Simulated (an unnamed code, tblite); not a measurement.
## A script for CaO (GFN1-xTB)

These are simulated results from tblite 0.8.0, not measurements. The cell was built from a prototype and was relaxed with r2SCAN in plane waves (unnamed code). It may be hypothetical. It is a single sheet, repeated along a and b, with vacuum along c. All runs are without spin polarisation.

The sheet's in-plane cell has a = 3.760 Å, b = 3.760 Å (γ = 120.0°), and its outermost atoms lie 0.00 Å apart along the normal. Around Ca lie 3 O at 2.17 Å; around O lie 3 Ca at 2.17 Å.

tblite solves periodic systems at the zone centre alone, so the script builds a cluster of 3×3×1 conventional cells (18 atoms), which folds in a coarse mesh of k points.

run.py reads:

```python
import json
from ase import Atoms
from ase.build import make_supercell
from ase.units import Bohr, GPa, Hartree
from tblite.interface import Calculator

atoms = Atoms(['Ca', 'O'],
              cell=[[3.76040397, 0.0, 0.0], [-1.88020199, 3.25660537, 0.0], [0.0, 0.0, 24.6]],
              scaled_positions=[[0.333333333, 0.666666667, 0.333333333], [0.666666667, 0.333333333, 0.333333333]],
              pbc=True)
cluster = make_supercell(atoms, [[3, 0, 0], [0, 3, 0], [0, 0, 1]])
calc = Calculator('GFN1-xTB', cluster.numbers, cluster.positions / Bohr, lattice=cluster.cell[:] / Bohr, periodic=cluster.pbc)
calc.set('temperature', 0.02 / Hartree)
calc.set('max-iter', 150)
res = calc.singlepoint()
levels = res.get('orbital-energies') * Hartree
nv = round(res.get('orbital-occupations').sum() / 2)
cells = len(cluster) // len(atoms)
out = {'energy_per_cell': res.get('energy') * Hartree / cells, 'homo': levels[nv - 1], 'lumo': levels[nv],
       'stress': (-res.get('virial') * Hartree / cluster.get_volume() / GPa).tolist(), 'charges': res.get('charges')[:len(atoms)].tolist(), 'electrons': 2 * nv / cells}
json.dump(out, open('results.json', 'w'))
for key, value in out.items():
    print(key, value)
```

Command: `python run.py`.

The log:

```
------------------------------------------------------------
  cycle        total energy    energy error   density error
------------------------------------------------------------
      1     -42.74289759251  -4.2767392E+01   1.2085300E+00
      2     -47.05235197265  -4.3094544E+00   6.0163678E-01
      3     -47.35755350768  -3.0520154E-01   5.0618381E-01
      4     -44.13636004905   3.2211935E+00   7.4358510E-01
      5     -48.18882835288  -4.0524683E+00   7.6705368E-02
      6     -48.15015633644   3.8672016E-02   1.0279369E-01
      7     -48.22233283550  -7.2176499E-02   3.9578770E-02
      8     -48.22526640187  -2.9335664E-03   3.2030321E-02
      9     -48.22987954533  -4.6131435E-03   2.0077306E-02
     10     -48.23295806941  -3.0785241E-03   1.5231996E-03
     11     -48.23296886602  -1.0796613E-05   6.0755039E-05
     12     -48.23296889510  -2.9080184E-08   2.6075592E-05
     13     -48.23296889841  -3.3056580E-09   2.8426706E-06
------------------------------------------------------------

energy_per_cell -145.8317706439859
homo -11.307768380728678
lumo -10.284178561511157
stress [[-1.2427532612449743, -0.0003238988234676821, -4.266262587937382e-15], [-0.00032389882346768004, -1.2431272810445102, 4.9017715687009856e-15], [-4.266262587937382e-15, 4.9017715687009856e-15, 0.6201861486729865]]
charges [0.5959675539982064, -0.5959629931132109]
electrons 8.0
```

The cycle table is in hartree for the whole cluster, and the lines after it are in eV (the energy for one cell). The printed stress is in GPa and positive in compression, and the pressure is its mean diagonal, here averaged over the vacuum too.

GFN1-xTB gives a gap of 1.02 eV. On the same cell, plane-wave PBE (unnamed code, 12×12×1 k points and the special points) gives a gap of 2.57 eV and r2SCAN a gap of 3.10 eV; on shared hosts these took about 6.2 and 21 core-seconds on the 2-atom cell. Semilocal gaps usually lie below measured ones. xTB was fitted to molecules, so gaps, charges and pressures of solids can be far off, and the gap also depends on the size of the cluster.

xTB was fitted mostly to molecules, and a small cluster samples few k points, so gaps, pressures and kinks along a curve can be far from a solid's.
